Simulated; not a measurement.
Level of theory: DFT PBE, scalar-relativistic, plane waves, PAW. Settings: cutoff 420 eV, Γ-centred meshes spaced at most about 0.3 Å⁻¹, and about 0.25 Å⁻¹ or finer for metals (2π included), Gaussian smearing. No spin polarisation.

All energies are static (0 K, no zero-point motion).

**Question.** Order these relaxed structures of Sc4AlAs by energy, lowest first, with the energy over the lowest of them.
A.

```xyz
6
Lattice="4.6339 0.0000 0.0000 0.0000 4.6339 0.0000 0.0000 0.0000 6.4952" Properties=species:S:1:pos:R:3 pbc="T T T"
Sc    2.3169    0.0000    4.8724
Sc    0.0000    2.3169    1.6228
Sc    2.3169    0.0000    1.6228
Sc    0.0000    2.3169    4.8724
Al    0.0000    0.0000    0.0000
As    2.3169    2.3169    3.2476
```

B.

```xyz
6
Lattice="0.0000 4.0508 4.0508 4.0508 0.0000 4.0508 4.0508 4.0508 0.0000" Properties=species:S:1:pos:R:3 pbc="T T T"
Sc    5.0579    5.0579    3.0438
Sc    5.0579    3.0438    5.0579
Sc    3.0438    5.0579    5.0579
Sc    3.0438    3.0438    3.0438
Al    6.0762    6.0762    6.0762
As    0.0000    0.0000    0.0000
```

**Answer.** A (0 meV/atom), B (570 meV/atom). Forms: A P4/mmm; B F-43m. Counting Al or Sc atoms around As (for each partner element, those within 1.25 times its shortest distance or 1.15 times the sum of covalent radii, where it is the nearest in units of that sum or under 1.3): A has As 8; B has As 12. Both come from invented guesses.

Cells relaxed within their symmetry can be saddle points. Some structure types and database cells were kept out of the candidates from the start, so a known form may be missing.
